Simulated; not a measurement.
The elements of this relaxed trial crystal are hidden behind letters.

```
lattice vectors (Å)
   3.2090    0.0000    0.0000
  -1.6045    2.7791    0.0000
   0.0000    0.0000   35.8102
fractional positions
X 0.3333 0.6667 0.1794
X 0.6667 0.3333 0.2500
X 0.3333 0.6667 0.3206
X 0.6667 0.3333 0.9636
X 0.3333 0.6667 0.0364
X 0.3333 0.6667 0.8915
X 0.6667 0.3333 0.1085
X 0.3333 0.6667 0.4636
X 0.6667 0.3333 0.5364
X 0.6667 0.3333 0.3915
X 0.3333 0.6667 0.6085
X 0.6667 0.3333 0.6794
X 0.3333 0.6667 0.7500
X 0.6667 0.3333 0.8206
Z 0.0000 0.0000 0.0000
Z 0.0000 0.0000 0.5000
```

Method: DFT PBE, scalar-relativistic, plane waves, PAW. Plane waves to 420 eV, a 12×12×1 mesh through Γ for the 16-atom cell and 0.10 eV Gaussian smearing; no spin polarisation.

| Item | Value |
| --- | --- |
| Space group | P6_3/mmc (No. 194) |
| Conventional cell | a = 3.209 Å, c = 35.810 Å |
| Volume per atom | 19.96 Å³ |
| Density | 13.14 g/cm³ |
| Energy over the elements | −0.43 eV/atom |
| Gap on the 12×12×1 mesh of the 16-atom cell | 0 eV (a metal) |

Energies are uncorrected and count from the elements' standard states at the same level.

**Question.** X is a d-block element of period 6 and Z is a p-block element of period 2. Which elements are they?

**Answer.** X = Hf, Z = N, so the formula is Hf7N. Density times volume gives a mean mass of 13.14 × 19.96/1.6605 = 157.9 u per atom, and this set has 157.9 u. Among the elements that the hints allow, noble gases aside, only these give it. Hf on a site of symmetry 3m is surrounded by 12 Hf at 3.13–3.21 Å; Hf on a site of symmetry -6m2 is surrounded by 12 Hf at 3.13–3.21 Å; N is surrounded by 6 Hf at 2.26 Å; 2 more sites not described.

Spin–orbit coupling, which can matter for Hf, is left out. Symmetry constrained the relaxation, so the result can be a saddle point.

Run times: of two of the runs behind this (PBE cell relaxation; inputs of 16 atoms), the shorter took 3.3 min of wall time and the longer 13 min, on one thread of AMD EPYC 7R43 (Zen 3). Launch command: `dft run input.yaml --threads 1 --pin off --max-ram 2560MiB --backend cpu --events-out ev --progress --plain --runs-dir out`. The hosts were shared with other jobs. The program was a development build.
